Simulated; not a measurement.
# LaCoAsO: the cost of one run

Program: an electronic-structure code. Level of theory: DFT PBE+U (U_eff = 3.3 eV on Co 3d), scalar-relativistic, plane waves, PAW. These are calculated values, not measurements.

**1. The starting structure**

The structure is tetragonal, space group P4/nmm (No. 129). Conventional cell: a = 4.105 Å, b = 4.105 Å, c = 8.240 Å, α = 90.00°, β = 90.00°, γ = 90.00°. La (site symmetry 4mm) is surrounded by 4 O at 2.39 Å. Co (site symmetry -4m2) has 4 As at 2.32 Å as nearest neighbours. As (site symmetry 4mm) has 4 Co at 2.32 Å as nearest neighbours. O (site symmetry -4m2) has 4 La at 2.39 Å as nearest neighbours.

Structure file:

```
CELL_PARAMETERS angstrom
4.10518 0.00000 0.00000
0.00000 4.10518 0.00000
0.00000 0.00000 8.24037
ATOMIC_POSITIONS crystal
La 0.00000 0.50000 0.85261
La 0.50000 0.00000 0.14739
Co 0.00000 0.00000 0.50000
Co 0.50000 0.50000 0.50000
As 0.00000 0.50000 0.36918
As 0.50000 0.00000 0.63082
O 0.00000 0.00000 0.00000
O 0.50000 0.50000 0.00000
```

The moments start at Co 3.00 μB.

**2. First run, at the start cell**

File input.yaml:

```yaml
crystal:
  lattice:
    - [4.105177, 0.0, 0.0]
    - [0.0, 4.105177, 0.0]
    - [0.0, 0.0, 8.240372]
  atoms:
    - { symbol: La, position: [0.0, 0.5, 0.852609] }
    - { symbol: La, position: [0.5, 0.0, 0.147391] }
    - { symbol: Co, position: [0.0, 0.0, 0.5], spin: 3.0 }
    - { symbol: Co, position: [0.5, 0.5, 0.5], spin: 3.0 }
    - { symbol: As, position: [0.0, 0.5, 0.36918] }
    - { symbol: As, position: [0.5, 0.0, 0.63082] }
    - { symbol: O, position: [0.0, 0.0, 0.0] }
    - { symbol: O, position: [0.5, 0.5, 0.0] }
basis:
  ecutwfc: 420
  ecutrho_ratio: 4
kpoints:
  mp_grid: { grid: [4, 4, 2] }
hamiltonian:
  xc: pbe
  hubbard: { sites: [{ species: Co, l: d, u_eff: 3.3 }] }
scf:
  occupations: { method: gaussian, width: 0.05 }
output:
  forces: true
  stress: true
  eigenvalues: true
  populations: true
  hubbard: { sites: [{ species: La, l: f }, { species: Co, l: d }] }
magnetization:
  spin_polarized: true
```

Started as:

```sh
dft run input.yaml --threads 4 --pin off --max-ram 10240MiB --backend cpu --events-out ev --progress --plain --runs-dir out
```

**Question.** How long does this run take on 4 threads of Arm Neoverse V2, shared host, and how much memory does it need?

About 42 s, with a peak of 0.89 GiB.
